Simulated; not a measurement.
# YGa3Te: from a trial structure to a relaxed crystal

Theory: DFT PBE, scalar-relativistic, plane waves, PAW. Cutoff 420 eV, Γ-centred k mesh, Gaussian smearing, no spin polarisation in the final step.

The start puts YGa3Te on the tetragonal perovskite structure type (P4mm, No. 99), with Y in place of Ba, Te in place of Ti, Ga in place of O, at a guessed volume.

```
CELL_PARAMETERS angstrom
4.56861 0.00000 0.00000
0.00000 4.56861 0.00000
0.00000 0.00000 4.62586
ATOMIC_POSITIONS crystal
Y 0.00000 0.00000 0.00000
Ga 0.50000 0.50000 0.97500
Ga 0.00000 0.50000 0.48500
Ga 0.50000 0.00000 0.48500
Te 0.50000 0.50000 0.51500
```

Cell and atoms relax at zero pressure; the relaxation can't lower the symmetry of the start. After a coarse first stage the cell is made exact in the group found at 0.06 Å.

Formation energies are uncorrected and refer to the elements' standard structures at the same level.

Q: What does it relax into?

A: It keeps P4mm (No. 99), but not the shape of the type it started on. Conventional cell: a = 3.983 Å, c = 7.907 Å. Y is coordinated by 4 Ga at 3.12 Å, 4 Te at 3.18 Å, 4 Ga at 3.72 Å and 4 Y at 3.98 Å; Ga on Wyckoff site b (1 atom of the primitive cell) is coordinated by 4 Ga at 2.69 Å, 1 Te at 2.82 Å and 4 Y at 3.12 Å; Ga on Wyckoff site c (2 atoms of the primitive cell) is coordinated by 6 Ga at 2.69–2.82 Å; around Te lie 1 Ga at 2.82 Å and 4 Y at 3.18 Å.

```
Y Ga Te
1.0
     3.98262    0.00000    0.00000
     0.00000    3.98262    0.00000
     0.00000    0.00000    7.90655
Y Ga Te
1 3 1
Direct
  0.00000 0.00000 0.93631
  0.50000 0.50000 0.10574
  0.00000 0.50000 0.33435
  0.50000 0.00000 0.33435
  0.50000 0.50000 0.74925
```

Q: What are its volume, energy, density and gap?

A: The volume per atom is 25.1 Å³ and the density is 5.6 g/cm³. The energy over the elements is -0.43 eV/atom and the gap on the 10×10×6 mesh is 0 eV (a metal).

The final run used a 10×10×6 mesh on its 5-atom cell and 0.10 eV smearing. The k mesh leaves about 4 meV/atom of noise in metals. No dispersion correction is applied, so the spacing between layers, chains or molecules is poorly fixed, and with it the volume and density. Spin–orbit coupling is left out. A structure relaxed within its symmetry needn't be a true minimum.

Cost: 3 runs of about 9 core-minutes in all, on Arm Neoverse V2 (shared hosts).